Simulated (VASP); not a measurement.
# CoO: DFT+U with U raised in steps, by symmetry

CoO, Fm-3m (no. 225), 4 atoms in the cell. PBE, DFT+U, U raised in steps; PAW potentials Co, O (PBE set).

| Symmetry (ISYM) | U at once less U in steps (meV/atom) | Gap with U at once (eV) | Time (s) |
|---|---|---|---|
| 0 | 520.9 | 0.00 | 582 |
| 2 | 520.9 | 0.00 | 194 |

Limits: One magnetic order was run, so the gaps needn't be those of the ground state; other fillings of the same shell may lie lower.

## Input of the first row

INCAR.step1:
```
PREC = Accurate
ENCUT = 520
EDIFF = 1E-6
NELM = 200
ALGO = Normal
ISMEAR = 0
SIGMA = 0.05
LREAL = F
LASPH = T
LMAXMIX = 4
LORBIT = 11
LWAVE = T
LCHARG = T
GGA = PE
ISPIN = 2
MAGMOM = 3 -3 0 0
ISYM = 0
AMIX = 0.2
BMIX = 1E-4
AMIX_MAG = 0.8
BMIX_MAG = 1E-4
LDAU = T
LDAUTYPE = 2
LDAUL = 2 -1
LDAUU = 0 0
LDAUJ = 0 0
LDAUPRINT = 1
```

INCAR.step2, as INCAR.step1 but for:
```
- LDAUU = 0 0
+ LDAUU = 1 0
+ ISTART = 1
+ ICHARG = 1
```

INCAR.step3, as INCAR.step2 but for:
```
- LDAUU = 1 0
+ LDAUU = 2 0
```

INCAR.step4 to INCAR.step5 change the same tag again: LDAUU = 3 0, 4 0.

INCAR.step6, as INCAR.step5 but for:
```
- LWAVE = T
- LCHARG = T
- ISTART = 1
- ICHARG = 1
+ LWAVE = F
+ LCHARG = F
```

KPOINTS:
```
k-points
0
Gamma
  8 8 8
```

POSCAR:
```
CoO
1.0
    0.0000000000      2.1315000000      2.1315000000
    2.1315000000      0.0000000000      2.1315000000
    2.1315000000      4.2630000000     -2.1315000000
Co O
2 2
Direct
    0.0000000000      0.0000000000      0.0000000000
    0.0000000000      0.5000000000      0.5000000000
    0.5000000000      0.7500000000      0.2500000000
    0.5000000000      0.2500000000      0.7500000000
```

Commands (each step's output is kept before the next begins):
```
cat potpaw_PBE.64/Co/POTCAR potpaw_PBE.64/O/POTCAR > POTCAR
cp INCAR.step1 INCAR
mpirun -np 4 vasp_std > vasp.out
cp INCAR.step2 INCAR
mpirun -np 4 vasp_std > vasp.out
cp INCAR.step3 INCAR
mpirun -np 4 vasp_std > vasp.out
cp INCAR.step4 INCAR
mpirun -np 4 vasp_std > vasp.out
cp INCAR.step5 INCAR
mpirun -np 4 vasp_std > vasp.out
rm WAVECAR CHGCAR CHG
cp INCAR.step6 INCAR
mpirun -np 4 vasp_std > vasp.out
```

Changes of the last row against the first:
```
(all steps)
- ISYM = 0
+ ISYM = 2
```

VASP 6.6.1 took 582 s on 4 cores (Intel Xeon Platinum 8259CL @ 2.50GHz (Skylake/Cascade Lake)), a shared host.
